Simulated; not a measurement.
Computed with DFT PBE, scalar-relativistic, plane waves, PAW. The screen uses 420 eV, coarse Γ-centred meshes (up to 0.6 Å⁻¹ on the start cell), Gaussian smearing of 0.2 eV, tolerances of 0.08 eV/Å and 0.8 GPa and 16 steps at most, with the symmetry of each start kept. No spin polarisation. Energies are free energies per atom, good to about 0.1 eV/atom between metallic cells, end volumes are rough, and groups of ends are read at 0.1 Å.

Four unrelaxed guesses for Os3Au:

A.

```
CELL_PARAMETERS angstrom
1.79518 -2.18786 0.00000
1.79518 2.18786 0.00000
0.00000 0.00000 8.55643
ATOMIC_POSITIONS crystal
Os 0.50000 0.50000 0.27140
Os 0.00000 0.00000 0.00000
Os 0.50000 0.50000 0.72860
Au 0.00000 0.00000 0.50000
```

B.

```
CELL_PARAMETERS angstrom
-2.42393 2.42393 2.90664
2.42393 -2.42393 2.90664
2.42393 2.42393 -2.90664
ATOMIC_POSITIONS crystal
Os 0.50000 0.00000 0.50000
Os 0.00000 0.50000 0.50000
Os 0.00000 0.00000 0.00000
Au 0.50000 0.50000 0.00000
```

C.

```
CELL_PARAMETERS angstrom
-2.54527 2.54527 2.54527
2.54527 -2.54527 2.54527
2.54527 2.54527 -2.54527
ATOMIC_POSITIONS crystal
Os 0.00000 0.50000 0.50000
Os 0.50000 0.00000 0.50000
Os 0.50000 0.50000 0.00000
Au 0.00000 0.00000 0.00000
```

D.

```
CELL_PARAMETERS angstrom
2.97503 0.00000 0.00000
0.00000 4.41637 0.00000
0.00000 0.00000 5.78966
ATOMIC_POSITIONS crystal
Os 0.00000 0.00000 0.22284
Os 0.00000 0.00000 0.77716
Os 0.00000 0.50000 0.50000
Au 0.50000 0.50000 0.00000
```

**Question.** One of them relaxes into the lowest structure of the screen. Which, and where do the others end?

**Answer.** A: its symmetry rises from Cmmm to P4/mmm. Os on a site of symmetry 4mm has 8 Os at 2.69–2.75 Å and 4 Au at 2.89 Å; Os on a site of symmetry 4/mmm is surrounded by 12 Os at 2.69–2.75 Å; Au has 4 Au at 2.75 Å and 8 Os at 2.89 Å.

| guess | start group | E start (eV/atom) | end group | E end (eV/atom) | V start (Å³/atom) | V end (Å³/atom) |
| --- | --- | --- | --- | --- | --- | --- |
| A | Cmmm | 0.79 | P4/mmm | 0.00 | 16.8 | 15.1 |
| B | I4/mmm | 1.62 | Im-3m | 1.13 | 17.1 | 17.4 |
| C | Im-3m | 1.17 | Im-3m | 1.13 | 16.5 | 17.5 |
| D | Pmmm | 0.98 | Pmmm | 0.59 | 19.0 | 15.9 |

Energies count from the lowest end of the screen.

These runs have no spin–orbit coupling, which can matter for Au and Os. Some structure types and database cells were kept out of the candidates from the start, so a known form may be missing.

Timing: 4 of the runs behind this (PBE cell relaxation; inputs of 4 atoms) took 8 to 46 s of wall time each, on one thread of Arm Neoverse V2. Launch command: `dft run input.yaml --threads 1 --pin off --max-ram 2560MiB --backend cpu --events-out ev --progress --plain --runs-dir out`. The hosts were shared, so the times are rough. The program was a development build.
